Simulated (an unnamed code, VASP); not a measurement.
TiO: VASP beside the unnamed code

The input POSCAR:

```
TiO
1.0
    2.7083400800      0.0000000000      0.0000000000
    0.0000000000      2.7083400800      0.0000000000
    0.0000000000      0.0000000000      2.7083400800
Ti O
1 1
Direct
    0.0000000000      0.0000000000      0.0000000000
    0.5000000000      0.5000000000      0.5000000000
```

INCAR.step1

```
SYSTEM = TiO
PREC     = Accurate       ! precision mode
ENCUT    = 520            ! plane-wave cutoff, eV
EDIFF    = 1E-5           ! SCF threshold, eV
ISMEAR   = -1             ! smearing method
SIGMA    = 0.05           ! smearing width, eV
LREAL    = .False.        ! projectors in reciprocal space
LASPH    = .True.         ! aspherical terms in the spheres
NELM     = 80             ! most SCF steps
ALGO     = Normal         ! electronic algorithm
ISIF     = 2              ! what is computed and relaxed
LWAVE    = .True.         ! write WAVECAR
LCHARG   = .False.        ! write CHGCAR
NBANDS   = 16             ! bands
GGA      = PE             ! functional
```

INCAR.step2

```
SYSTEM = TiO
PREC     = Accurate       ! precision mode
ENCUT    = 520            ! plane-wave cutoff, eV
EDIFF    = 1E-7           ! SCF threshold, eV
ISMEAR   = -1             ! smearing method
SIGMA    = 0.05           ! smearing width, eV
LREAL    = .False.        ! projectors in reciprocal space
LASPH    = .True.         ! aspherical terms in the spheres
NELM     = 80             ! most SCF steps
ALGO     = Normal         ! electronic algorithm
ISIF     = 2              ! what is computed and relaxed
LWAVE    = .False.        ! write WAVECAR
LCHARG   = .False.        ! write CHGCAR
GGA      = PE             ! functional
LHFCALC  = .True.         ! exact exchange
HFSCREEN = 0.2            ! screening, 1/A
AEXX     = 0.25           ! exact-exchange fraction
PRECFOCK = Fast         
NBANDS   = 16             ! bands
ISTART   = 1
```

File KPOINTS:

```
regular mesh
0
Gamma
  5 5 5
  0 0 0
```

File input.yaml:

```yaml
crystal:
  lattice:
    - [2.70834008, 0.0, 0.0]
    - [0.0, 2.70834008, 0.0]
    - [0.0, 0.0, 2.70834008]
  atoms:
    - { symbol: Ti, position: [0.0, 0.0, 0.0] }
    - { symbol: O, position: [0.5, 0.5, 0.5] }
hamiltonian:
  xc: { exchange: pbe, correlation: pbe, exx: { coeff: 0.25, omega: 0.2 } }
  pseudopotentials: { kind: paw }
kpoints:
  mp_grid: { grid: [5, 5, 5] }
scf:
  occupations: { method: fermi_dirac, width: 0.05 }
output:
  forces: true
  stress: true
  eigenvalues: true
```

The cell comes from a database or a generator and needn't be the stable form of this composition.

Alike in both runs: task single point; functional HSE(alpha, omega); k mesh 5 × 5 × 5; occupations fermi-dirac, width 0.05 eV; no spin polarisation.

```csv
,VASP,unnamed code
version,VASP 6.6.1,unnamed code
potentials or method,"VASP PAW PBE potentials, release 64 (Ti_sv, O)",unnamed-code PAW
plane-wave cutoff (eV),520,420
valence electrons in the cell,18,18
```

```csv
,VASP,unnamed code,unnamed code less VASP
gap on the k mesh at the Fermi level (eV),none,none,-
pressure (GPa),-20.5,-20.9,-0.42
```

A gap of «none» marks a metal or a gap that the smearing closes.

Caveats: the k mesh is coarse (spacing up to 0.46 Å⁻¹), so the values aren't converged, least of all with exact exchange; the PAW data sets were made with another functional, which shifts forces and pressure a little (VASP); the pressure holds a Pulay correction of +0.5 GPa for the finite cutoff (unnamed code); the PAW data sets come from PBE, with cores solved anew for the run's functional, which leaves a small shift of forces and pressure (unnamed code); the thresholds are loose for stress (unnamed code).

How long it took:

|  | VASP | unnamed code |
| --- | --- | --- |
| wall time | not given | 13 s |
| run on | 1 core | 1 thread |
| processor | Intel Xeon 6975P-C (Granite Rapids) | Intel Xeon at 2.3 GHz |
| launch command | `mpirun -np 1 vasp_std > vasp.out` | `dft run input.yaml --threads 1 --pin off --max-ram 3584MiB --backend cpu --events-out ev --progress --plain --runs-dir out` |

Each time is that of a single run on a host shared with other jobs, which can slow it. A run may also have computed things that aren't shown. The unnamed code was a development build. These times show the scale of the cost.
